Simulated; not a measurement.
The calculation used DFT PBE, scalar-relativistic, plane waves, PAW. All cells share a 420 eV cutoff and Γ-centred k meshes spaced about 0.3 Å⁻¹ or finer (0.25 for metals, 2π included). No spin polarisation.

These are static total energies at zero pressure.

Two forms of Sn3GeP were relaxed alike.

A.

```yaml
crystal:
  lattice:
    - [2.11297, -6.55154, 0.00000]
    - [2.11297, 6.55154, 0.00000]
    - [0.00000, 0.00000, 9.29377]
  atoms:
    - { symbol: Sn, position: [0.09800, 0.90200, 0.75000] }
    - { symbol: Sn, position: [0.90200, 0.09800, 0.25000] }
    - { symbol: Sn, position: [0.36118, 0.63882, 0.92745] }
    - { symbol: Sn, position: [0.63882, 0.36118, 0.07255] }
    - { symbol: Sn, position: [0.36118, 0.63882, 0.57255] }
    - { symbol: Sn, position: [0.63882, 0.36118, 0.42745] }
    - { symbol: Ge, position: [0.26650, 0.73350, 0.25000] }
    - { symbol: Ge, position: [0.73350, 0.26650, 0.75000] }
    - { symbol: P, position: [0.00000, 0.00000, 0.00000] }
    - { symbol: P, position: [0.00000, 0.00000, 0.50000] }
```

B.

```yaml
crystal:
  lattice:
    - [1.78717, 1.03182, 11.17714]
    - [-1.78717, 1.03182, 11.17714]
    - [0.00000, -2.06365, 11.17714]
  atoms:
    - { symbol: Sn, position: [0.38738, 0.38738, 0.38738] }
    - { symbol: Sn, position: [0.79926, 0.79926, 0.79926] }
    - { symbol: Sn, position: [0.20945, 0.20945, 0.20945] }
    - { symbol: Ge, position: [0.61668, 0.61668, 0.61668] }
    - { symbol: P, position: [0.98722, 0.98722, 0.98722] }
```

Question: Which form is favoured at zero pressure, and by what margin per atom?

Answer: B is lower, by 43 meV/atom. A has space group Cmcm (No. 63), 25.7 Å³/atom and no gap on its mesh; B has space group R3m (No. 160), 24.7 Å³/atom and no gap. Counting Ge or Sn atoms around P (for each partner element, those within 1.25 times its shortest distance or 1.15 times the sum of covalent radii, where it is the nearest in units of that sum or under 1.3; a plus sign parts groups by distance over the sum of covalent radii), A has P 6 and B has P 3+3. The denser one is the lower, and pressure would at first widen the difference. Even the lower one lies +0.09 eV/atom against the reference forms of the elements (uncorrected), so neither is stable at this level. In A, around Sn on a site of symmetry m2m lie 2 P at 2.65 Å and 2 Ge at 2.76 Å; Ge has 2 Sn at 2.76 Å and 6 Sn at 3.16–3.24 Å; P has 2 Sn at 2.65 Å and 4 Sn at 2.87 Å; 1 more site not described. In B, Sn on its first site has 3 P at 3.05 Å, 3 Sn at 3.35 Å and 6 Sn at 3.57 Å; Ge is surrounded by 3 P at 2.41 Å and 3 Sn at 3.22 Å; P is surrounded by 3 Ge at 2.41 Å and 3 Sn at 3.05 Å; 2 more sites not described. Both come from trial cells of a structure search.

Cells relaxed within their symmetry can be saddle points.

Timing: of two of the runs behind this (PBE cell relaxation; inputs of 5 to 10 atoms), the shorter took 13 min of wall time and the longer 14 min, on one thread of Intel Xeon 6975P-C (Granite Rapids). Launch command: `dft run input.yaml --threads 1 --pin off --max-ram 2560MiB --backend cpu --events-out ev --progress --plain --runs-dir out`. The hosts were shared with other jobs. The program was a development build.
